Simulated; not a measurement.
Input

```yaml
crystal:
  lattice:
    - [3.6588758837, 0.0, 0.0]
    - [-1.8294379419, 3.1686794646, 0.0]
    - [0.0, 0.0, 6.0170133114]
  atoms:
    - { symbol: Tm, position: [0.3333333333, 0.6666666667, 0.25], spin: 1.29, spin_axis: [0, 0, 1] }
    - { symbol: Tm, position: [0.6666666667, 0.3333333333, 0.75], spin: -1.29, spin_axis: [0, 0, 1] }
hamiltonian:
  xc: pbe
  pseudopotentials:
    kind: paw_fr
    paw:
      Tm: "pseudopotentials/Tm.paw"
basis:
  ecutwfc: 420
  fft_grid_basis: typed
kpoints:
  mp_grid: { grid: [10, 10, 5], shift: [0, 0, 0] }
magnetization:
  noncollinear: true
  spin_orbit: true
scf:
  occupations: { method: fermi_dirac, width: 0.05 }
```

Output

```
band count auto-derived: 60 (N_el = 46.0; filled up to band 46; 56 by the electrons, moments and atoms)
Engine: dft, x86_64-unknown-linux-gnu
Pseudopotentials: kind: paw_fr
Pseudopotential: Tm, paw_fr, valence charge 23, recommended cutoff 420 eV (normal) 
Functional definition: PBE
  parameter kappa = 0.804
  parameter beta = 0.06672455060314922
  exchange = pbe_x(kappa = kappa, mu = beta*pi^2/3)
  correlation = pbe_c(beta = beta)
Crystal: 2 atoms, lattice volume = 69.760 Å³
Basis set: ecut = 420 eV, 1353 PW (Γ)
Bands: 60, of which v1, the nominal top of the filled ones, is band 46 counted from 1 (45 counted from 0)
Symmetry: 12 space group operations + 12 with time reversal
Magnetic group: BNS 194.266 (UNI 1496), of the structure as read, at distance tolerance 4.1e-5 Å
k-points: 66 of 500
Projection manifold: j_resolved (fully-relativistic pseudo-atomic orbitals)
Non-local potential: Tm, projectors of the file, l = 0: 3, l = 1: 4, l = 2: 4, l = 3: 6
PAW form: soft (Blöchl's): semilocal exchange-correlation on the pseudo side does not see the compensation charge
PAW one-centre angular grid: Tm, 590 points (default); XC on 64 Gauss nodes
Initial density: superposition of atomic densities (chi_scale 0.1, normalization cell)
Starting moments: Σ|m| = 2.58 μB on 2 of 2 sites
Initial wavefunctions: pseudopotential atomic-orbital guess
Functional: x = pbe(κ = 0.804, μ = 0.2195149727645171), c = pbe(β = 0.06672455060314922)
iter 1 solved again at ethr=3.92e-4 eV; its pass at ethr=3.10e-3 eV (dr2=1.80e-1 eV) is discarded
SCF iter   1: F=—  HF=-25853.311124 eV  |F-HF|=—  |Δ(HF+E_count)|=         —  Δρ=6.69e-2  dr2=1.88e-1  dr2_m=7.69e-1  ethr=3.92e-4  |M|=2.49e-17 ∫|m|=2.40e0 μB  |m|>n=0.0e0 m-floor=0.0e0 τ_xc=1.7e-15 mc-row=0.0e0 uncertified=1  β_m=0.30  ⟨swp⟩=2.5  Hψ=28789  notcnv=0
Mixer restart at iter 1: flushing history
spin=Noncollinear: Kerker preconditioning applied to the charge; magnetization (m_x, m_y, m_z) channels mix plain (no charge-response kernel on spin).
SCF iter   2: F=—  HF=-25853.441391 eV  |F-HF|=—  |Δ(HF+E_count)|=   1.30e-1  Δρ=4.91e-2  dr2=7.22e-2  dr2_m=4.16e-1  ethr=3.92e-4  |M|=3.68e-16 ∫|m|=2.41e0 μB  |m|>n=0.0e0 m-floor=0.0e0 τ_xc=6.5e-4 mc-row=0.0e0  β_m=0.65  ⟨swp⟩=3.4  Hψ=7350  notcnv=0
SCF iter   3: F=—  HF=-25853.727313 eV  |F-HF|=—  |Δ(HF+E_count)|=   2.86e-1  Δρ=1.81e-2  dr2=1.61e-1  dr2_m=2.79e-3  ethr=1.57e-4  |M|=1.33e-16 ∫|m|=2.40e0 μB  |m|>n=0.0e0 m-floor=0.0e0 τ_xc=7.0e-4 mc-row=0.0e0  β_m=0.49  ⟨swp⟩=5.3  Hψ=11497  notcnv=0  defer=196
...
SCF iter  23: F=-25853.525847 eV  HF=-25853.525847 eV  |F-HF|=1.53e-10  |Δ(HF+E_count)|=   2.15e-8  Δρ=5.04e-6  dr2=4.78e-9  dr2_m=4.07e-9  ethr=1.29e-10  |M|=1.13e-17 ∫|m|=2.09e0 μB  |m|>n=0.0e0 m-floor=0.0e0 τ_xc=2.2e-3 mc-row=0.0e0  ⟨swp⟩=3.9  Hψ=10149  notcnv=0
SCF 1 converged in 23 iterations: F = -25853.525847 eV  dr2 = 4.78e-9
SCF converged after 23 iterations
Magnetization: |M| = 0.0000 μB,  M = (-0.0000, +0.0000, +0.0000) μB
Absolute magnetization: 2.3551 μB (∫|m|, with the PAW one-centre terms)
  site 0: m = (-0.0000, +0.0000, +0.9090) μB, |m| = 0.9090 μB  (R = 1.51 Å)
  site 1: m = (+0.0000, -0.0000, -0.9090) μB, |m| = 0.9090 μB  (R = 1.51 Å)
Free energy (F): -25853.525847 eV
Harris-Foulkes:  -25853.525847 eV  (|F-HF|=1.53e-10)
Internal energy: -25853.410734 eV  (E = F + TS)
E sigma→0 (E₀):  -25853.468291 eV
Entropy (-TS):   -0.115113 eV (-57.556 meV/atom)
Fermi energy:    10.677755 eV
--- Per-component energies (eV) ---
  E_band       = -35.124112
  E_kinetic    = 703.063713
  E_local      = -12617.711063  (includes V_loc(G=0)·N_el)
  E_nonlocal   = 2997.082476
  E_hartree    = 5292.853945
  E_xc         = -330.653857
  E_vxc        = -388.780620  (∫ρ·V_xc dr)
  E_paw        = -15164.622656  (= ΣΔE_a)
  E_vpaw       = -1314.477169  (= ΣTr[D̂ρ^β])
  E_aug_tail   = -0.000008  (compensation charges beyond the density's cutoff)
  E_ewald      = -6733.423282
  E_smearing   = -0.115113  (= −TS)
  E_closure    = 0.000000  (closes the sum)
  Σ components = -25853.525847   (vs F -25853.525847, Δ=0.00e0)
--- Band table (eV; the first three rows and the last of 66) ---
  k-point 0: bands = ["-39.8981", "-39.8981", "-39.5069", "-39.5069", "-17.3028", "-17.3028", "-17.0770", "-17.0770", "-11.6112", "-11.6112", "-11.3577", "-11.3577", "-11.2143", "-11.2143", "-11.1018", "-11.1018", "5.5309", "5.5309", "8.6072", "8.6072", "8.6743", "8.6743", "8.7263", "8.7263", "8.7565", "8.7565", "8.9452", "8.9452", "9.0605", "9.0605", "9.2983", "9.2983", "9.6857", "9.6857", "9.8786", "9.8786", "9.9333", "9.9333", "10.1479", "10.1479", "10.3421", "10.3421", "10.4404", "10.4404", "10.6561", "10.6561", "10.8106", "10.8106", "11.1080", "11.1080", "13.2157", "13.2157", "13.2303", "13.2303", "13.4477", "13.4477", "13.7747", "13.7747", "14.0429", "14.0429"]
  k-point 1: bands = ["-39.8980", "-39.8980", "-39.5070", "-39.5070", "-17.2985", "-17.2985", "-17.0812", "-17.0812", "-11.5854", "-11.5854", "-11.3563", "-11.3563", "-11.2439", "-11.2439", "-11.1032", "-11.1032", "5.7686", "5.7686", "8.3175", "8.3175", "8.6068", "8.6068", "8.6956", "8.6956", "8.7269", "8.7269", "8.9430", "8.9430", "9.0604", "9.0604", "9.2961", "9.2961", "9.6878", "9.6878", "9.8745", "9.8745", "9.9329", "9.9329", "10.1483", "10.1483", "10.3439", "10.3439", "10.4436", "10.4436", "10.6547", "10.6547", "10.8127", "10.8127", "11.2768", "11.2768", "12.9740", "12.9740", "13.1517", "13.1517", "13.3608", "13.3608", "13.6202", "13.6202", "13.8567", "13.8567"]
  k-point 2: bands = ["-39.8978", "-39.8978", "-39.5072", "-39.5072", "-17.2911", "-17.2911", "-17.0883", "-17.0883", "-11.5302", "-11.5302", "-11.3541", "-11.3541", "-11.3052", "-11.3052", "-11.1055", "-11.1055", "6.4357", "6.4357", "7.3860", "7.3860", "8.6061", "8.6061", "8.6947", "8.6947", "8.7279", "8.7279", "8.9395", "8.9395", "9.0602", "9.0602", "9.2961", "9.2961", "9.6911", "9.6911", "9.8715", "9.8715", "9.9318", "9.9318", "10.1498", "10.1498", "10.3472", "10.3472", "10.4478", "10.4478", "10.6571", "10.6571", "10.8160", "10.8160", "11.7333", "11.7333", "12.3765", "12.3765", "13.1443", "13.1443", "13.3299", "13.3299", "13.3350", "13.3350", "13.5294", "13.5294"]
  k-point 65: bands = ["-39.8809", "-39.8809", "-39.4897", "-39.4897", "-17.3684", "-17.3684", "-17.1625", "-17.1625", "-11.6286", "-11.6286", "-11.6061", "-11.6061", "-11.3554", "-11.3554", "-11.3296", "-11.3296", "8.5919", "8.5919", "8.6972", "8.6972", "8.7206", "8.7206", "8.9650", "8.9650", "9.0233", "9.0233", "9.2811", "9.2811", "9.6184", "9.6184", "9.8614", "9.8614", "9.9511", "9.9511", "9.9827", "9.9827", "10.1780", "10.1780", "10.2662", "10.2662", "10.4151", "10.4151", "10.4746", "10.4746", "10.6361", "10.6361", "10.7697", "10.7697", "10.9126", "10.9126", "11.1867", "11.1867", "11.3464", "11.3464", "11.6503", "11.6503", "13.7646", "13.7646", "14.5693", "14.5693"]
```

With an open f shell the SCF can settle in more than one state.

Cost: the run behind this (2 atoms in its input) took 74 s of wall time on 4 threads (processor not recorded). The program was a development build.
